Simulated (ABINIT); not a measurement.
A run of ABINIT 10.8.3 (patched build) is set up as follows.

Contents of run.abi:

```
pp_dirpath "./"
pseudos "Ti.LDA_PW-JTH.xml, O.LDA_PW-JTH.xml"

acell 3.4921057126 3.4921057126 3.4921057126 Angstrom
rprim
     0.0000000000     0.7071067812     0.7071067812
     0.7071067812     0.0000000000     0.7071067812
     0.7071067812     0.7071067812     0.0000000000
ntypat 2
znucl 22 8
natom 2
typat 1 2
chkprim 0
chksymtnons 0
tolsym 1.0e-6
xred
            0.0            0.0            0.0
            1/4            1/4            1/4

ecut 23.0
pawecutdg 45.0
ecutsm 0.5

kptopt 1
ngkpt 7 7 7
nshiftk 1
shiftk 0.0 0.0 0.0

ixc 7

nband 13
occopt 3
tsmear 0.00183747

nstep 80
tolvrs 1.0e-10

iomode 3
prteig 0
prtebands 0
prtwf 0
prtden 0

ionmov 2
optcell 2
ntime 50
tolmxf 2.0e-5
dilatmx 1.08
```

Potentials or basis: JTH PAW LDA v2.0.

Launch:

```sh
$ abinit run.abi > log 2>&1
```

**Question.** Predict the band gap on the k mesh.

**Answer.** None (metal or under the smearing width).

**Question.** What does it give for the space group after relaxing (to 0.05 Å)?

**Answer.** F-43m (No. 216).

**Question.** Predict the relaxed volume.

**Answer.** 11.69 Å³/atom.

Final structure:
```
Ti O
1.0
     0.00000    2.26980    2.26980
     2.26980    0.00000    2.26980
     2.26980    2.26980    0.00000
Ti O
1 1
Direct
  0.00000 0.00000 0.00000
  0.25000 0.25000 0.25000
```

Caveat: the volume moved by over 15 %; semilocal functionals often make such compounds metallic where correlation or magnetic order opens a gap, which also shifts bond lengths; the atomic spheres overlap.

The LDA cell relaxation behind this (2 atoms in its input) took 43 s of wall time on one thread of Intel Xeon 6975P-C (Granite Rapids). The host was shared, so the time is rough.
